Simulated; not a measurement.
**CuCl (rocksalt): the band gap by level of theory**

All numbers come from an electronic-structure code. Spin-unpolarised throughout. Whether this structure exists isn't addressed.

CuCl built on the rocksalt prototype, relaxed with r2SCAN. It is cubic, Fm-3m (No. 225); a = 5.082 Å in the conventional setting, 16.40 Å³ an atom. Cu has 6 Cl at 2.54 Å; Cl has 6 Cu at 2.54 Å.

```
Cu Cl
1.0
     0.00000    2.54077    2.54077
     2.54077    0.00000    2.54077
     2.54077    2.54077    0.00000
Cu Cl
1 1
Direct
  0.00000 0.00000 0.00000
  0.50000 0.50000 0.50000
```

Relaxed lattice by functional, symmetry kept:
```tsv
functional	k mesh	a (Å)	volume (Å³/atom)
PBE	8×8×8	5.138	16.96
r2SCAN	8×8×8	5.082	16.40
PBEsol	8×8×8	5.002	15.65
LDA	8×8×8	4.927	14.95
HSE06	6×6×6	5.152	17.09
```

On this one geometry the levels give:
```csv
level,k mesh,gap (eV),kind,edges,least direct gap (eV),rough cost
LDA,8×8×8,0.24,indirect,L → Γ,1.72,4 core-seconds
PBE,8×8×8,0.37,indirect,L → Γ,1.79,5 core-seconds
r2SCAN,8×8×8,0.91,indirect,L → Γ,2.22,7 core-seconds
r2SCANh,6×6×6,1.92,indirect,L → Γ,3.43,4 core-minutes
HSE06,6×6×6,2.32,indirect,L → Γ,4.20,3 core-minutes
DDH-PBE0,6×6×6,1.89,indirect,L → Γ,3.60,3 core-minutes
PBE0,6×6×6,3.03,indirect,L → Γ,4.97,3 core-minutes
r2SCAN0,6×6×6,3.47,indirect,L → Γ,5.33,4 core-minutes
```
PBE: smearing of 0.02 eV; the others have fixed occupations.
Wave cutoffs: 420 eV, 500 eV (r2SCAN, r2SCANh, r2SCAN0).
Costs come from shared machines and give only the order; PBE's includes the band path.

With HSE06 the valence top lies at L and the conduction bottom at Γ, 2.32 eV higher; the smallest vertical gap, at X, is 4.20 eV.

r2SCAN covers 28 % of the step from PBE to HSE06, while HSE06 needs about 27 times r2SCAN's cost (on a coarser mesh). All these functionals give a gap of the same kind, indirect.

r2SCAN (ground state on 8×8×8): The electronic dielectric tensor ε∞ is 5.87 in all directions. Born charges, averaged over directions: Cu +1.38, Cl -1.38 e. PBE (ground state on 8×8×8): ε∞: 6.87 in all directions. Born charges, averaged over directions: Cu +1.41, Cl -1.41 e.

On the PBEsol cell (a = 5.002 Å), with PBEsol: The optical mode at Γ lies at 49 cm⁻¹ without the longitudinal term. With the long-range field the highest mode reaches 144 cm⁻¹. ε∞: 7.29 in all directions. With the ions relaxed, ε⁰ is 64 in all directions. Born charges, averaged over directions: Cu +1.39, Cl -1.39 e.

The meshes of the hybrids are coarse, so their gaps aren't converged to the digits shown.
